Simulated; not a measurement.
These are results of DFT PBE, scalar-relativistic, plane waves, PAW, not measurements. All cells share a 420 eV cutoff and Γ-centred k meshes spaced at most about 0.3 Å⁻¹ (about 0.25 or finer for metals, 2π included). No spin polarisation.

Temperature and zero-point effects are left out.

Two forms of Si3F were relaxed alike.

1.

```
Si F
1.0
     0.00000    2.99329    2.99329
     2.99329    0.00000    2.99329
     2.99329    2.99329    0.00000
Si F
3 1
Direct
  0.50000 0.50000 0.50000
  0.75000 0.75000 0.75000
  0.25000 0.25000 0.25000
  0.00000 0.00000 0.00000
```

2.

```
Si F
1.0
    -2.46317    2.46317    2.46317
     2.46317   -2.46317    2.46317
     2.46317    2.46317   -2.46317
Si F
3 1
Direct
  0.00000 0.50000 0.50000
  0.50000 0.00000 0.50000
  0.50000 0.50000 0.00000
  0.00000 0.00000 0.00000
```

Question: Which form is favoured at zero pressure, and by what margin per atom?

Answer: Cell 1 is lower, by 50 meV/atom. Cell 1 has the BiF3 (D0_3) type, space group Fm-3m (No. 225), 13.4 Å³/atom and no gap on its mesh; cell 2 has space group Im-3m (No. 229), 14.9 Å³/atom and no gap. Counting Si atoms around F (those within 1.25 times the shortest such distance or 1.15 times the sum of covalent radii, 1.27 where that leaves under three; a plus sign parts nearer from farther groups; the shortest distance is added where it exceeds 1.18 times the sum of covalent radii), cell 1 has F 8+6 from 2.6 Å and cell 2 has F 6 from 2.5 Å. Cell 2 holds Si–Si bonds in all directions (shortest 2.46 Å); in cell 1 the shortest Si–Si distance is 2.59 Å, near bonding range too. The denser one is the lower, and pressure would at first widen the difference. Both come from invented guesses.

In Fm-3m, Im-3m an odd number of electrons in the primitive cell allows no gap without spin; a larger cell or a magnetic state could open one. Cells relaxed within their symmetry can be saddle points.
